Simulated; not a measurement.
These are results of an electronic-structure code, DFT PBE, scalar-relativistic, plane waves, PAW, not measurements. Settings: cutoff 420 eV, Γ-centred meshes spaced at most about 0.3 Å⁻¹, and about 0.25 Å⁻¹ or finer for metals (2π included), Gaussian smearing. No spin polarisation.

All energies are static (0 K, no zero-point motion).

**Question.** Order these relaxed structures of Nb3GeP3S by energy, lowest first, with the energy over the lowest of them.
A.

Space group R3:H (No. 146). a = 6.935 Å, b = 6.935 Å, c = 8.973 Å, α = 90.00°, β = 90.00°, γ = 120.00°
```json
{"atom": "Nb", "site": "9b", "symmetry": "1", "x": "0.6110", "y": "0.9116", "z": "0.2411"}
{"atom": "Ge", "site": "3a", "symmetry": "3.", "x": "0.3333", "y": "0.6667", "z": "0.6821"}
{"atom": "P", "site": "9b", "symmetry": "1", "x": "0.9068", "y": "0.2955", "z": "0.1326"}
{"atom": "S", "site": "3a", "symmetry": "3.", "x": "0.3333", "y": "0.6667", "z": "0.0304"}
```

B.

Space group P4/mmm (No. 123). a = 3.596 Å, b = 3.596 Å, c = 10.526 Å, α = 90.00°, β = 90.00°, γ = 90.00°
```csv
atom,site,symmetry,x,y,z
Nb,2h,4mm,0.5000,0.5000,0.2789
Nb,1b,4/mmm,0.0000,0.0000,0.5000
Ge,1a,4/mmm,0.0000,0.0000,0.0000
P,2g,4mm,0.0000,0.0000,0.2404
P,1d,4/mmm,0.5000,0.5000,0.5000
S,1c,4/mmm,0.5000,0.5000,0.0000
```

C.

Space group P4mm (No. 99). a = 3.541 Å, b = 3.541 Å, c = 11.056 Å, α = 90.00°, β = 90.00°, γ = 90.00°
```csv
atom,site,symmetry,x,y,z
Nb,1b,4mm,0.5000,0.5000,0.2964
Nb,1a,4mm,0.0000,0.0000,0.5257
Nb,1b,4mm,0.5000,0.5000,0.7251
Ge,1a,4mm,0.0000,0.0000,0.0022
P,1a,4mm,0.0000,0.0000,0.2276
P,1b,4mm,0.5000,0.5000,0.5048
P,1a,4mm,0.0000,0.0000,0.7579
S,1b,4mm,0.5000,0.5000,0.9603
```

**Answer.** C (0 meV/atom), B (24 meV/atom), A (112 meV/atom). Counting P or S atoms around Ge and Nb (for each partner element, those within 1.25 times its shortest distance or 1.15 times the sum of covalent radii, where it is the nearest in units of that sum or under 1.3; a plus sign parts groups by distance over the sum of covalent radii; a slash parts the counts of unlike sites): C has Nb 1+4/5/6, Ge 6; B has Nb 5+1/6, Ge 6; A has Nb 7, Ge 6. Origin: A and B, invented; C, invented, then shaken at random and relaxed again.

For metals, differences of a few meV/atom aren't resolved. Cells relaxed within their symmetry can be saddle points. Some candidate types were left out of the draw beforehand, so a known form may be missing.
